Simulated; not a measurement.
The calculation used DFT PBE, scalar-relativistic, plane waves, PAW. Settings: cutoff 420 eV, Γ-centred meshes spaced at most about 0.3 Å⁻¹, and about 0.25 Å⁻¹ or finer for metals (2π included), Gaussian smearing. Cells run with spin keep no moment; the others have no spin polarisation.

Each guess is relaxed in cell and atoms at zero pressure, on a coarse mesh first where it starts far from rest and then on a converged one. The steps can't lower the symmetry of the start, but it can rise. Energies are static (0 K, no zero-point motion).

Two unrelaxed guesses for AlGa3N2:

A.

```
CELL_PARAMETERS angstrom
2.31804 1.33832 5.11422
-2.31804 1.33832 5.11422
0.00000 -2.67664 5.11422
ATOMIC_POSITIONS crystal
Al 0.50000 0.50000 0.50000
Ga 0.74108 0.74108 0.74108
Ga 0.25892 0.25892 0.25892
Ga 0.00000 0.00000 0.00000
N 0.87163 0.87163 0.87163
N 0.12837 0.12837 0.12837
```

B.

```
CELL_PARAMETERS angstrom
2.62617 1.51622 3.86105
-2.62617 1.51622 3.86105
0.00000 -3.03244 3.86105
ATOMIC_POSITIONS crystal
Al 0.50000 0.50000 0.50000
Ga 0.50000 0.50000 0.00000
Ga 0.00000 0.50000 0.50000
Ga 0.50000 0.00000 0.50000
N 0.87205 0.87205 0.87205
N 0.12795 0.12795 0.12795
```

Question: Do they relax into the same structure? If not, which is lower?

Answer: No. A ends lower, by 1.09 eV/atom. A: R-3m at 15.9 Å³/atom → R-3m at 13.2 Å³/atom; B: R-3m at 15.4 Å³/atom → R-3m at 20.4 Å³/atom. Counting N atoms around Al and Ga (those within 1.25 times the shortest such distance or 1.15 times the sum of covalent radii; a plus sign parts nearer from farther groups; the shortest distance is added where it is long for a bond; a slash parts the counts of unlike sites), the end of A has Al 6, Ga 3/2+12 from 4.0 Å and the end of B has Al 8 from 3.4 Å, Ga 2. End of A. Conventional cell: a = 2.980 Å, c = 30.890 Å. Around Al lie 6 N at 2.06 Å; Ga on a site of symmetry 3m has 3 N at 2.16 Å, 6 Ga at 2.98 Å, 3 Al at 2.99 Å and 3 Ga at 3.21 Å; around N lie 3 Al at 2.06 Å and 3 Ga at 2.16 Å; 1 more site not described. End of B. Conventional cell: a = 5.490 Å, c = 14.056 Å. Al has 6 Ga at 2.83 Å and 8 N at 3.38–3.52 Å; around Ga lie 2 N at 1.97 Å, 4 Ga at 2.74 Å and 2 Al at 2.83 Å; N has 3 Ga at 1.97 Å and 4 Al at 3.38–3.52 Å.

Ends held by symmetry can be saddle points. Neither end is the lowest form computed: that has space group P3m1 (No. 156) and lies 267 meV/atom below the better end. Weakly bound directions are ill-defined at this level, which has no dispersion term (R-3m at 13.2 Å³/atom), and this can change margins and order among such cells. Some candidate types were left out of the draw beforehand, so a known form may be missing.
